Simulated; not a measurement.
The calculation used DFT PBE, scalar-relativistic, plane waves, PAW. Settings: cutoff 420 eV, Γ-centred meshes spaced at most about 0.3 Å⁻¹, and about 0.25 Å⁻¹ or finer for metals (2π included), Gaussian smearing. No spin polarisation.

Each guess is relaxed in cell and atoms at zero pressure, on a coarse mesh first where it starts far from rest and then on a converged one. The steps can't lower the symmetry of the start, but it can rise. Energies are static (0 K, no zero-point motion).

Two unrelaxed guesses for Mg2ZnTe3:

A.

Space group R-3m:H (No. 166). a = 6.267 Å, b = 6.267 Å, c = 14.697 Å, α = 90.00°, β = 90.00°, γ = 120.00°
```csv
atom,site,symmetry,x,y,z
Mg,6c,3m,0.3333,0.6667,0.2931
Zn,3a,-3m,0.0000,0.0000,0.0000
Te,9d,.2/m,0.8333,0.1667,0.1667
```

B.

Space group P6/mmm (No. 191). a = 6.377 Å, b = 6.377 Å, c = 3.822 Å, α = 90.00°, β = 90.00°, γ = 120.00°
| atom | site | symmetry | x | y | z |
| --- | --- | --- | --- | --- | --- |
| Mg | 2c | -6m2 | 0.3333 | 0.6667 | 0.0000 |
| Zn | 1a | 6/mmm | 0.0000 | 0.0000 | 0.0000 |
| Te | 3g | mmm | 0.5000 | 0.0000 | 0.5000 |

Problem. Which guess leads to the lower structure, and by how much?

Solution. B ends lower, by 15 meV/atom. A: R-3m at 27.8 Å³/atom → R-3m at 29.4 Å³/atom; B: P6/mmm at 22.4 Å³/atom → P6/mmm at 31.8 Å³/atom. Counting Te atoms around Mg and Zn (those within 1.25 times the shortest such distance or 1.15 times the sum of covalent radii, 1.27 where that leaves under three; the shortest distance is added where it exceeds 1.18 times the sum of covalent radii), the end of A has Mg 3, Zn 6 and the end of B has Mg 6, Zn 12 from 4.2 Å. End of A. Conventional cell: a = 7.678 Å, c = 10.381 Å. Mg is surrounded by 3 Te at 2.89 Å, 1 Mg at 3.21 Å and 1 Zn at 3.58 Å; Zn has 6 Te at 2.81 Å and 2 Mg at 3.58 Å; Te has 2 Zn at 2.81 Å and 2 Mg at 2.89 Å. End of B. Conventional cell: a = 7.276 Å, c = 4.166 Å. Around Mg lie 6 Te at 2.96 Å, 5 Mg at 4.17–4.20 Å and 3 Zn at 4.20 Å; around Zn lie 2 Zn at 4.17 Å, 12 Te at 4.19 Å and 6 Mg at 4.20 Å (long against the sum of covalent radii); Te is surrounded by 4 Mg at 2.96 Å, 4 Te at 3.64 Å, 2 Te at 4.17 Å and 4 Zn at 4.19 Å.

Ends held by symmetry can be saddle points. Neither end is the lowest form computed: that has Mg and Zn ordered on wurtzite sites, space group P6_3mc (No. 186) and lies 0.61 eV/atom below the better end. For metals, differences of a few meV/atom aren't resolved. Spin–orbit coupling, which can matter for Te, is left out. Zn atoms have no neighbour within bonding distance in P6/mmm, so such a cell has in effect fallen apart. Some candidate types were left out of the draw beforehand, so a known form may be missing.
